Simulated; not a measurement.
`C[CH2][Zn][CH2]C` + `N=C[SeH]` → `CC[Se]C=N` + `C[CH2][ZnH]`  (substitution at a C–Zn bond)

Gas-phase electronic energies from the program, PBE0-D4/def2-TZVP geometries. CBS: MP2 limit from def2 TZ/QZ plus the TZ coupled-cluster correction, frozen cores. Functionals use def2-TZVPP. B3LYP here is the variant with VWN-RPA as its local correlation; programs differ in this. For Se outer-core shells are correlated without core-valence functions, which leaves a few kJ/mol of doubt a bond. Scalar relativity is left out up to krypton. One conformer a species, not always the lowest.

| level | ΔE (kJ/mol) | difference from CCSD(T)/CBS |
| --- | --- | --- |
| PBE-D4 | -3.3 | -3.0 |
| r2SCAN-D4 | -3.6 | -3.3 |
| PBE0-D4 | -2.7 | -2.4 |
| B3LYP-D4 | -3.6 | -3.3 |
| ωB97X-V | -1.7 | -1.4 |
| ωB97M-V | -0.7 | -0.4 |
| B2PLYP | 0.3 | 0.6 |
| PBE | 0.6 | 0.9 |
| PBE0 | 0.6 | 0.9 |
| B3LYP | 2.8 | 3.1 |
| HF/def2-TZVPP | -4.0 | -3.7 |
| MP2/def2-TZVPP | -1.8 | -1.5 |
| CCSD/def2-TZVPP | -0.9 | -0.6 |
| MP2/def2-QZVPP | -0.5 | -0.2 |
| SCS-MP2/def2-QZVPP | -1.4 | -1.1 |
| HF/CBS(def2) | -3.3 | -3.0 |
| CCSD(T)/CBS | -0.3 | 0 |

Largest T1 diagnostic among the species: 0.013.

The D4 term adds −6.4 kJ/mol with B3LYP and −3.4 kJ/mol with PBE0; it sums over pairs of atoms, weighted by their polarisabilities, and B3LYP, whose exchange is more repulsive, gets the larger term.

CCSD(T)/CBS has its own doubt, a few kJ/mol and more with outer-core shells, so smaller differences from it don't rank the levels.

Wall-clock times of runs on species here (6 to 15 atoms): PBE-D4/def2-TZVPP single point (4 runs), 1.4 to 3.6 s each on 2 to 4 threads, plus one NVIDIA H100 GPU for one of the runs; CCSD(T)/def2-TZVPP single point (2 runs), 23 s to 4.8 min each on 2 to 4 threads. They ran on AMD EPYC 7R13 or Arm Neoverse V2. The hosts and some GPUs were shared, and the program was a development build.
